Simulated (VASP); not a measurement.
# Rb: molecular dynamics at constant energy

Rb, Pnma (no. 62), 12 atoms in the cell. PBE, molecular dynamics; PAW potentials Rb_pv (PBE set).

Ensemble: NVE; Starting temperature (K): 1600.

## Input

INCAR:
```
  GGA = PE
  PREC = Normal
  ENCUT = 200
  EDIFF = 1E-6
  NELMIN = 4
  NELM = 60
  ALGO = Fast
  LREAL = Auto
  LASPH = True
  ISMEAR = -1
  SIGMA = 0.069
  ISYM = 0
  LWAVE = False
  LCHARG = False
  IBRION = 0
  NSW = 60
  POTIM = 3.0
  TEBEG = 1600
  ISIF = 2
  RANDOM_SEED = 775556 0 0
  MDALGO = 2
  SMASS = -3
  NCORE = 2
```

KPOINTS:
```
k-points
0
Monkhorst-Pack
  2 1 1
```

POSCAR:
```
Rb
1.0
    5.7400000000      0.0000000000      0.0000000000
    0.0000000000     13.9200000000      0.0000000000
    0.0000000000      0.0000000000     12.3800000000
Rb
12
Direct
    0.9530000000      0.2500000000      0.1070000000
    0.9530000000      0.5833333333      0.1070000000
    0.9530000000      0.9166666667      0.1070000000
    0.5470000000      0.0833333333      0.6070000000
    0.5470000000      0.4166666667      0.6070000000
    0.5470000000      0.7500000000      0.6070000000
    0.4530000000      0.2500000000      0.3930000000
    0.4530000000      0.5833333333      0.3930000000
    0.4530000000      0.9166666667      0.3930000000
    0.0470000000      0.0833333333      0.8930000000
    0.0470000000      0.4166666667      0.8930000000
    0.0470000000      0.7500000000      0.8930000000
```

Commands:
```
cat potpaw_PBE.64/Rb_pv/POTCAR > POTCAR
mpirun -np 2 vasp_std > vasp.out
```

## Result

- Rise of the mean potential energy above the start (meV/atom): -16.6
- Mean temperature (K): 1744
- Standard error of the mean temperature (K): 182.5
- Electronic steps per ionic step after the first: 4.9

Course of the run:

| Time (fs) | Temperature (K) | Potential energy less the first (meV/atom) |
|---|---|---|
| 3 | 1604 | 0.0 |
| 18 | 1688 | -10.1 |
| 30 | 1809 | -24.4 |
| 45 | 1996 | -46.5 |
| 57 | 2140 | -63.5 |
| 72 | 2259 | -77.7 |
| 84 | 2267 | -78.7 |
| 99 | 2133 | -62.8 |
| 111 | 1905 | -35.7 |
| 126 | 1518 | 10.3 |
| 138 | 1234 | 44.0 |
| 153 | 1090 | 61.1 |
| 165 | 1187 | 49.5 |
| 180 | 1473 | 15.6 |

REPORT:
```
MDALGO =   2
               SCALING =       0
                 CNEXP =     9.000   14.000
           RANDOM_SEED =            775556                0                0

   original number of atomic DOF:         33
   number of independent constraints:      0
   number of active DOF:                  33

========================================
         MD step No.       1
========================================

  Atomic velocities initialized by STEP_tb

  >Energies
                    E_tot             E_pot             E_kin               EPS                ES
   e_b>   -0.46631696E+01   -0.69431823E+01    0.22800126E+01    0.00000000E+00    0.00000000E+00

  >Temperature
               T_sim     T_inst
   tmprt>   1600.000   1603.533

  >Thermostat:
           s(n+1) sdot(n+1)      s(n)   sdot(n)        Qs
   s_b>   0.00000   0.00000   0.00000   0.00000  -3.00000

           RANDOM_SEED =            775556               72                0

[... steps left out ...]

========================================
         MD step No.      60
========================================

  >Energies
                    E_tot             E_pot             E_kin               EPS                ES
   e_b>   -0.46615577E+01   -0.67554356E+01    0.20938779E+01    0.00000000E+00    0.00000000E+00

  >Temperature
               T_sim     T_inst
   tmprt>   1600.000   1472.624

  >Thermostat:
           s(n+1) sdot(n+1)      s(n)   sdot(n)        Qs
   s_b>   0.00000   0.00000   0.00000   0.00000  -3.00000

           RANDOM_SEED =            775556               72                0
```

OSZICAR:
```
N       E                     dE             d eps       ncg     rms          rms(c)
DAV:   1     0.160327812556E+03    0.16033E+03   -0.22395E+04   132   0.610E+02
DAV:   2    -0.177834301578E+01   -0.16211E+03   -0.15833E+03   110   0.147E+02
DAV:   3    -0.684929991755E+01   -0.50710E+01   -0.49208E+01   112   0.181E+01
DAV:   4    -0.703345782984E+01   -0.18416E+00   -0.18221E+00   120   0.238E+00
DAV:   5    -0.704017264448E+01   -0.67148E-02   -0.67119E-02   120   0.342E-01    0.731E+00
RMM:   6    -0.697707898090E+01    0.63094E-01   -0.79969E-02   107   0.962E-01    0.452E+00
RMM:   7    -0.694514752157E+01    0.31931E-01   -0.15823E-01   110   0.144E+00    0.361E-01
RMM:   8    -0.694280711378E+01    0.23404E-02   -0.17807E-02   119   0.375E-01    0.109E-01
RMM:   9    -0.694313465768E+01   -0.32754E-03   -0.34035E-03   120   0.137E-01    0.567E-02
RMM:  10    -0.694316490169E+01   -0.30244E-04   -0.50569E-04   120   0.551E-02    0.170E-02
RMM:  11    -0.694317905539E+01   -0.14154E-04   -0.66261E-05   120   0.232E-02    0.902E-03
RMM:  12    -0.694318168700E+01   -0.26316E-05   -0.24567E-05   118   0.154E-02    0.345E-03
[... left out ...]
     59 T=  1409. E= -.46615172E+01 F= -.66642930E+01 E0= -.65245240E+01  EK= 0.20028E+01 SP= 0.00E+00 SK= 0.00E+00
[... last step whole ...]
       N       E                     dE             d eps       ncg     rms          rms(c)
DAV:   1    -0.675523516676E+01   -0.90942E-01   -0.57469E-03   120   0.742E-01    0.124E-02
RMM:   2    -0.675542002332E+01   -0.18486E-03   -0.18470E-03   111   0.118E-01    0.280E-03
RMM:   3    -0.675543430883E+01   -0.14286E-04   -0.12872E-04   119   0.408E-02    0.332E-03
RMM:   4    -0.675543557717E+01   -0.12683E-05   -0.14306E-05   100   0.144E-02    0.210E-03
RMM:   5    -0.675543561084E+01   -0.33666E-07   -0.29665E-06    65   0.668E-03
     60 T=  1473. E= -.46615577E+01 F= -.67554356E+01 E0= -.66154814E+01  EK= 0.20939E+01 SP= 0.00E+00 SK= 0.00E+00
```

Limits: the start isn't an energy minimum, so the mean potential energy lies below its value there; 180 fs of 12 atoms are too short for converged averages.

VASP 6.6.1 took 254 s on 2 cores (AMD EPYC 7R13 (Zen 3)), a shared host.
